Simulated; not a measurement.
BaC₂ in the CaC2-type structure

The computed numbers are results of PBE, scalar-relativistic (no spin polarisation) in a plane-wave PAW code at 420 eV, Γ-centred 12×12×12 mesh, 0.05 eV Gaussian smearing; PAW files: the program's generated set soft_2.

```yaml
crystal:
  lattice:
    - [-2.19619, 2.19619, 3.61810]
    - [2.19619, -2.19619, 3.61810]
    - [2.19619, 2.19619, -3.61810]
  atoms:
    - { symbol: Ba, position: [0.00000, 0.00000, 0.00000] }
    - { symbol: C, position: [0.41273, 0.41273, 0.00000] }
    - { symbol: C, position: [0.58727, 0.58727, 0.00000] }
```

The structure was built from a prototype; whether the compound forms in it isn't claimed.

The geometry was relaxed with PBE and stays fixed; the gap of the first row includes a band path, the others are on their meshes. A negative pressure means that the level wants a smaller cell.

```json
{"level": "PBE", "k-mesh": "12×12×12", "gap (eV)": "1.63", "P (GPa)": "0.0", "rough cost (core-min)": "–"}
{"level": "HSE06", "k-mesh": "6×6×6", "gap (eV)": "2.87", "P (GPa)": "-1.1", "rough cost (core-min)": "1.7"}
{"level": "r²SCAN", "k-mesh": "12×12×12, 500 eV", "gap (eV)": "1.93", "P (GPa)": "-0.7", "rough cost (core-min)": "0.6"}
{"level": "LDA", "k-mesh": "12×12×12", "gap (eV)": "1.46", "P (GPa)": "-3.7", "rough cost (core-min)": "0.23"}
{"level": "PBEsol", "k-mesh": "12×12×12", "gap (eV)": "1.52", "P (GPa)": "-1.8", "rough cost (core-min)": "0.24"}
```

**Question.** And under PBE with spin–orbit coupling (12×12×12): gap, pressure?

**Answer.** Gap 1.63 eV, pressure 0.0 GPa; cost of the order of 100 core-seconds.

**Reading the ladder.**

To first order a pressure P at this geometry moves the equilibrium volume by ΔV/V ≈ P/B0, with B0 = 40 GPa from PBE's equation of state: r²SCAN −0.75/40.1 = −1.9 %, about 22.8 Å³/atom; PBEsol −1.79/40.1 = −4.5 %, about 22.2 Å³/atom; LDA −3.71/40.1 = −9.3 %, about 21.1 Å³/atom; HSE06 −1.13/40.1 = −2.8 %, about 22.6 Å³/atom (from 23.27). These are estimates, not relaxations, and those over 6 % overshoot where the cell shrinks, since it stiffens.

The pressures rise from LDA over PBEsol to PBE. The gradient terms favour an uneven density and so weaken the binding; PBEsol's are smaller than PBE's, and LDA has none.

Spin–orbit coupling leaves the gap on the mesh nearly as it is, so the states at the edges carry little orbital momentum on heavy atoms, or both edges shift alike.

HSE06 widens the gap from 1.63 to 2.87 eV (meshes differ): its quarter of short-range exact exchange removes part of the self-interaction that holds occupied states too high in PBE.

Kohn–Sham gaps of semilocal functionals lie under measured ones, often by a third or more.

The hybrid's mesh is coarser. The hybrid's pressure is less tightly converged. Pressures are a third of the stress tensor's trace; costs are rough, on shared cores (Arm Neoverse V1).
